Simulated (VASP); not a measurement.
NdTe:

```xyz
2
Lattice="3.7785 0.0000 0.0000 0.0000 3.7785 0.0000 0.0000 0.0000 3.7785" Properties=species:S:1:pos:R:3 pbc="T T T"
Nd    0.0000    0.0000    0.0000
Te    1.8892    1.8892    1.8892
```

The cell comes from a database or a generator and needn't be the stable form of this composition.

Base run:

| Quantity | Value |
| --- | --- |
| Program | VASP 6.6.1 |
| Functional | LDA |
| Potentials or basis | VASP PAW PBE potentials, release 64 (Nd, Te) |
| Cutoff | 520 eV |
| k mesh | 5 × 5 × 5 |
| Occupations | gaussian, width 0.05 eV |
| Spin | collinear spin, random start |
| Starting moments | [0.38, 0.0] μB |
| Hubbard terms | Nd f U = 5 eV |

Its results: band gap on the k mesh none (metal or under the smearing width); pressure 0.5 GPa.

**Question.** The run is repeated on the same cell with these changes: spin from collinear spin, random start to no spin polarisation; further incar settings from ALGO = Normal; EDIFF = 1e-07 to ALGO = Normal; EDIFF = 1e-06; NBANDS = 17. What comes out?

**Answer.** Band gap on the k mesh none (metal or under the smearing width); pressure -1.6 GPa.

Caveats: the PAW data sets were made with another functional, which shifts forces and pressure a little; the magnetic or orbital state may not be the lowest (some runs); spin-orbit coupling is left out, which moves the levels of the heavy elements (some runs); U without spin polarisation on a metal has little footing (some runs).

Not every run made on this cell is shown here.

Of two timed runs behind this (LDA+U single point; inputs of 2 atoms), the shorter took 32 s of wall time and the longer 73 s, on one MPI rank of AMD EPYC 7571. Launch command: `mpirun -np 1 vasp_std > vasp.out`. The hosts were shared with other jobs, which can slow a run.
